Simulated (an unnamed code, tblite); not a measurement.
# Li₃P with GFN2-xTB from a Python script

These are simulated results from tblite 0.8.0, not measurements. The cell was built from a prototype and was relaxed with r2SCAN in plane waves (unnamed code). Not every such cell is a known phase. All runs are without spin polarisation.

The symmetry is Fm-3m (No. 225, cubic); a = 5.931 Å in the conventional setting, 13.04 Å³ an atom. Li has 4 Li at 2.57 Å and 4 P at 2.57 Å; Li has 8 Li at 2.57 Å and 6 P at 2.97 Å; P has 14 Li at 2.57–2.97 Å.

tblite solves periodic systems at the zone centre alone, so the script builds a cluster of 2×2×2 conventional cells (128 atoms), which folds in a coarse mesh of k points.

run.py reads:

```python
import json
from ase import Atoms
from ase.build import make_supercell
from ase.units import Bohr, GPa, Hartree
from tblite.interface import Calculator

atoms = Atoms(['Li', 'Li', 'Li', 'P'],
              cell=[[0.0, 2.96558174, 2.96558174], [2.96558174, 0.0, 2.96558174], [2.96558174, 2.96558174, 0.0]],
              scaled_positions=[[0.25, 0.25, 0.25], [0.75, 0.75, 0.75], [0.5, 0.5, 0.5], [0.0, 0.0, 0.0]],
              pbc=True)
cluster = make_supercell(atoms, [[-2, 2, 2], [2, -2, 2], [2, 2, -2]])
calc = Calculator('GFN2-xTB', cluster.numbers, cluster.positions / Bohr, lattice=cluster.cell[:] / Bohr, periodic=cluster.pbc)
calc.set('temperature', 0.02 / Hartree)
calc.set('max-iter', 150)
res = calc.singlepoint()
levels = res.get('orbital-energies') * Hartree
nv = round(res.get('orbital-occupations').sum() / 2)
cells = len(cluster) // len(atoms)
out = {'energy_per_cell': res.get('energy') * Hartree / cells, 'homo': levels[nv - 1], 'lumo': levels[nv],
       'stress': (-res.get('virial') * Hartree / cluster.get_volume() / GPa).tolist(), 'charges': res.get('charges')[:len(atoms)].tolist(), 'electrons': 2 * nv / cells}
json.dump(out, open('results.json', 'w'))
for key, value in out.items():
    print(key, value)
```

Command: `python run.py`.

What it printed:

```
------------------------------------------------------------
  cycle        total energy    energy error   density error
------------------------------------------------------------
      1     -108.2334278982  -1.0950352E+02   2.9181288E-01
      2     -109.0882950866  -8.5486719E-01   1.3226407E-01
      3     -109.4313308462  -3.4303576E-01   3.2524683E-02
      4     -109.4326250302  -1.2941840E-03   1.6127428E-02
      5     -109.4443244621  -1.1699432E-02   5.1142448E-03
      6     -109.4462883539  -1.9638919E-03   6.5259301E-03
      7     -109.4469851782  -6.9682426E-04   5.1715583E-03
      8     -109.4470369114  -5.1733177E-05   4.7561025E-03
      9     -109.4472236570  -1.8674564E-04   1.3876735E-03
     10     -109.4472942677  -7.0610710E-05   5.1928330E-04
     11     -109.4472984778  -4.2101303E-06   2.8058166E-04
     12     -109.4472995625  -1.0847140E-06   8.1525679E-05
     13     -109.4472996788  -1.1629598E-07   2.5132932E-05
     14     -109.4472996830  -4.1433168E-09   1.6096617E-05
------------------------------------------------------------

energy_per_cell -93.06914753119605
homo -9.15150184162334
lumo -9.145214734244728
stress [[-4.6808420643684645, -5.109921354825164e-05, -5.109921302605628e-05], [-5.109921354843984e-05, -4.6808420643687745, -5.109921283240007e-05], [-5.109921302588959e-05, -5.109921283242286e-05, -4.68084206436945]]
charges [0.5205339794672607, 0.5204957600274022, 0.3760041927608344, -1.4168566279561672]
electrons 8.0
```

The cycle table is in hartree for the whole cluster, and the lines after it are in eV (the energy for one cell). The printed stress is in GPa and positive in compression, and the pressure is its mean diagonal.

GFN2-xTB gives a level spacing of 0.01 eV, too small to call a gap. On the same cell, plane-wave PBE (unnamed code, 8×8×8 k points and the special points) gives a gap of 1.51 eV and r2SCAN a gap of 1.93 eV; on shared hosts these took about 1.6 and 4.2 core-seconds on the 4-atom cell. Semilocal gaps usually lie below measured ones. This method closes a gap that PBE finds, a failure in kind.

The same script was run on cells scaled at fixed shape and fractional coordinates:

| volume (Å³/atom) | energy (meV/atom) | pressure (GPa, positive in compression) | gap (eV) |
| --- | --- | --- | --- |
| 11.48 | -44.2 | -2.52 | 0.23 |
| 12.26 | -25.7 | -4.90 | 0.21 |
| 13.04 | 0.0 | -4.68 | 0.01 |
| 13.82 | 20.0 | -4.25 | 0.29 |
| 14.61 | 42.2 | -4.78 | 0.39 |

The minimum lies beyond the smallest of these volumes.

xTB was fitted mostly to molecules, and a small cluster samples few k points, so gaps, pressures and kinks along a curve can be far from a solid's.
